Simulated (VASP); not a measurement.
# GaN (Cmc2_1) in VASP: a series of runs, part 2 of 2

VASP 6.6.1. Earlier steps stand in the parts before.

## 3. Electrostatic potential, PBE

This run uses another cell than the first one, of 11.06 Å³/atom, 0.995 times its volume.

The input, INCAR:

```
SYSTEM = GaN
ALGO     = Normal         ! electronic algorithm
EDIFF    = 1E-6           ! SCF threshold, eV
ENCUT    = 520            ! plane-wave cutoff, eV
GGA      = PE             ! functional
ISIF     = 2              ! what is computed and relaxed
ISMEAR   = 0              ! smearing method
KPAR     = 8            
LASPH    = .True.         ! aspherical terms in the spheres
LCHARG   = .True.         ! write CHGCAR
LREAL    = .False.        ! projectors in reciprocal space
LVHAR    = .True.       
LWAVE    = .False.        ! write WAVECAR
NELM     = 60             ! most SCF steps
PREC     = Accurate       ! precision mode
SIGMA    = 0.02           ! smearing width, eV
```

The input, KPOINTS:

```
k-points
0
Gamma
  8 5 4
  0 0 0
```

The input, POSCAR:

```
GaN                                     
1.0
    3.0865822896      0.0000000000      0.0000000000
    0.0000000000      5.0002633091      0.0000000000
    0.0000000000      0.0000000000      5.7340422809
  Ga              N             
     4     4
Direct
     0.0000000000000000    0.0033130795690278    0.3355251195949928
     0.5000000000000000    0.0033130795690278    0.8355251195949926
     0.5000000000000000    0.5033130795690278    0.1644748804050073
     0.0000000000000000    0.5033130795690278    0.6644748804050074
     0.0000000000000000    0.6186869204309721    0.3400475256291763
     0.5000000000000000    0.6186869204309721    0.8400475256291764
     0.5000000000000000    0.1186869204309721    0.1599524743708238
     0.0000000000000000    0.1186869204309721    0.6599524743708236
```

Potentials or basis: VASP PAW PBE potentials, release 64 (Ga_d, N).

Started as:

```
cat potpaw_PBE.64/Ga_d/POTCAR potpaw_PBE.64/N/POTCAR > POTCAR
mpirun -np 8 vasp_std > vasp.out
```

OUTCAR:

```text
SYSTEM = GaN
   EDIFF = 1E-6
   ENCUT = 520
   GGA = PE
   ISIF = 2
   ISMEAR = 0
   LASPH = .True.
   LREAL = .False.
   NELM = 60
   PREC = Accurate

 ion  position               nearest neighbor table
   1  0.000  0.003  0.336-   5 1.92   7 1.93   7 1.93   8 1.95
   2  0.500  0.003  0.836-   6 1.92   8 1.93   8 1.93   7 1.95
   3  0.500  0.503  0.164-   7 1.92   5 1.93   5 1.93   6 1.95
   4  0.000  0.503  0.664-   8 1.92   6 1.93   6 1.93   5 1.95
   5  0.000  0.619  0.340-   1 1.92   3 1.93   3 1.93   4 1.95
   6  0.500  0.619  0.840-   2 1.92   4 1.93   4 1.93   3 1.95
   7  0.500  0.119  0.160-   3 1.92   1 1.93   1 1.93   2 1.95
   8  0.000  0.119  0.660-   4 1.92   2 1.93   2 1.93   1 1.95

  LATTYP: Found a simple orthorhombic cell.
 ALAT       =     3.0865822896
 B/A-ratio  =     1.6200000000
 C/A-ratio  =     1.8577318675

  Lattice vectors:

 A1 = (   3.0865822896,   0.0000000000,   0.0000000000)
 A2 = (   0.0000000000,   5.0002633091,   0.0000000000)
 A3 = (   0.0000000000,   0.0000000000,   5.7340422809)

Analysis of symmetry for initial positions (statically):
=====================================================================
 Subroutine PRICEL returns following result:

  LATTYP: Found a base centered orthorhombic cell.
 ALAT       =     3.0865822896
 B/A-ratio  =     1.8577318675
 C/A-ratio  =     1.6200000000

  Lattice vectors:

 A1 = (   1.5432911448,   0.0000000000,   2.8670211405)
 A2 = (   1.5432911448,   0.0000000000,  -2.8670211404)
 A3 = (   0.0000000000,   5.0002633091,   0.0000000000)

   2 primitive cells build up your supercell.

 Routine SETGRP: Setting up the symmetry group for a
 simple orthorhombic supercell.

 Subroutine GETGRP returns: Found  4 space group operations
 (whereof  2 operations were pure point group operations)
 out of a pool of  8 trial point group operations.

The static configuration has the point symmetry C_1h.
 The point group associated with its full space group is C_2v.

[... 153 lines left out ...]
   LORBIT       =      0    0 simple, 1 ext, 2 COOP (PROOUT), +10 PAW based schemes
   GGA     = PE    functional components
   LHFCALC =     F    Hartree Fock is set to
   AEXX    =    0.0000 exact exchange contribution
   IVDW    =     0    specifies the selected vdW correction
   LEPSILON=     F    determine dielectric tensor
   LRPA    =     F    only Hartree local field effects (RPA)
 non-spin polarized calculation
 Gauss-broadening in eV      SIGMA  =   0.02
  energy-cutoff  :      520.00
  volume of cell :       88.50
 maximum number of plane-waves:      2404
 NGX is ok and might be reduce to    24
   NGX = 11   NGY = 19   NGZ = 21

 number of electron      72.0000011 magnetization

 Free energy of the ion-electron system (eV)
  ---------------------------------------------------
  ext. energy  EPLUGINS =         0.00000000
  ---------------------------------------------------
  free energy    TOTEN  =       -48.21655154 eV

  energy without entropy =      -48.21655154  energy(sigma->0) =      -48.21655154

 E-fermi :   5.9317     XC(G=0): -11.8451

 val. band max:        5.8256899706   @ k =   0.0000   0.0000   0.0000
 cond. band min:       7.7887519795   @ k =   0.0000   0.0000   0.0000
 fundamental gap:      1.9630620089
 Fermi energy:         5.9317072512

 k-point     1 :       0.0000    0.0000    0.0000
  band No.  band energies     occupation
      1     -10.5746      2.00000
      2      -9.5921      2.00000
      3      -9.5359      2.00000
      4      -9.3698      2.00000
      5      -7.8143      2.00000
      6      -7.7959      2.00000
[... 1093 lines left out ...]
     42      12.9848      0.00000
     43      14.0449      0.00000

 [... further k-points ...]

------------------------ aborting loop because EDIFF is reached ----------------------------------------

  FORCE on cell =-STRESS in cart. coord.  units (eV):
  Direction    XX          YY          ZZ          XY          YZ          ZX
  --------------------------------------------------------------------------------------
  -------------------------------------------------------------------------------------
  Total        8.8065889     10.5522692      0.0592223      0.0000000      0.0000000      0.0000000
  in kB      159.4361072    191.0402242      1.0721715      0.0000000      0.0000000      0.0000000
  external PRESSURE =     117.1828343 kB  Pullay stress =       0.0000000 kB

 VOLUME and BASIS-vectors are now :
 -----------------------------------------------------------------------------
  energy-cutoff  :      520.00
  volume of cell :       88.50
      direct lattice vectors                 reciprocal lattice vectors
     3.086582290  0.000000000  0.000000000     0.323982938  0.000000000  0.000000000
     0.000000000  5.000263309  0.000000000     0.000000000  0.199989468  0.000000000
     0.000000000  0.000000000  5.734042281     0.000000000  0.000000000  0.174397040

 POSITION                                       TOTAL-FORCE (eV/Angst)
 -----------------------------------------------------------------------------------
      0.00000      0.01657      1.92392        -0.000000      0.006100      0.000727
      1.54329      0.01657      4.79094         0.000000      0.006100      0.000727
      1.54329      2.51670      0.94311        -0.000000      0.006100     -0.000727
      0.00000      2.51670      3.81013        -0.000000      0.006100     -0.000727
      0.00000      3.09360      1.94985        -0.000000     -0.006100      0.002851
      1.54329      3.09360      4.81687        -0.000000     -0.006100      0.002851
      1.54329      0.59347      0.91717        -0.000000     -0.006100     -0.002851
      0.00000      0.59347      3.78420        -0.000000     -0.006100     -0.002851
 -----------------------------------------------------------------------------------
    total drift:                                0.000000      0.000219      0.000040

  FREE ENERGIE OF THE ION-ELECTRON SYSTEM (eV)
  ---------------------------------------------------
  free  energy   TOTEN  =       -48.2165515388 eV

  energy  without entropy=      -48.2165515388  energy(sigma->0) =      -48.21655154
```

stdout:

```text
POSCAR found type information on POSCAR GaN
 POSCAR found :  2 types and       8 ions
 scaLAPACK will be used
 -----------------------------------------------------------------------------
|                                                                             |
|           W    W    AA    RRRRR   N    N  II  N    N   GGGG   !!!           |
|           W    W   A  A   R    R  NN   N  II  NN   N  G    G  !!!           |
|           W    W  A    A  R    R  N N  N  II  N N  N  G       !!!           |
|           W WW W  AAAAAA  RRRRR   N  N N  II  N  N N  G  GGG   !            |
|           WW  WW  A    A  R   R   N   NN  II  N   NN  G    G                |
|           W    W  A    A  R    R  N    N  II  N    N   GGGG   !!!           |
|                                                                             |
|     For optimal performance we recommend to set                             |
|     This setting can greatly improve the performance of VASP for DFT.       |
|     The default, NCORE=1 might be grossly inefficient on modern             |
|     multi-core architectures or massively parallel machines. Do your        |
|     Unfortunately you need to use the default for GW and RPA                |
|     calculations (for HF NCORE is supported but not extensively tested      |
|     yet).                                                                   |
|                                                                             |
 -----------------------------------------------------------------------------

 LDA part: xc-table for (Slater+PW92), standard interpolation
 POSCAR, INCAR and KPOINTS ok, starting setup
 FFT: planning ... GRIDC
 FFT: planning ... GRID_SOFT
 FFT: planning ... GRID
 WAVECAR not read
 entering main loop
```

Run time: 19 s. Hardware: 8 MPI ranks of AMD EPYC 9R45 (Zen 5), shared host; peak memory 0.27 GiB.

Results:

| Item | Value |
| --- | --- |
| Free energy | -48.2166 eV |
| Pressure | 11.7 GPa |
| Largest force | 0.007 eV/Å |
| Band gap on the k mesh | 1.96 eV |

Forces in eV/Å, atoms in the order of the input:
```
Ga   0.000  0.006  0.001
Ga   0.000  0.006  0.001
Ga   0.000  0.006 -0.001
Ga   0.000  0.006 -0.001
N    0.000 -0.006  0.003
N    0.000 -0.006  0.003
N    0.000 -0.006 -0.003
N    0.000 -0.006 -0.003
```

Expect the measured gap to be larger: semilocal functionals such as PBE lack the derivative discontinuity.
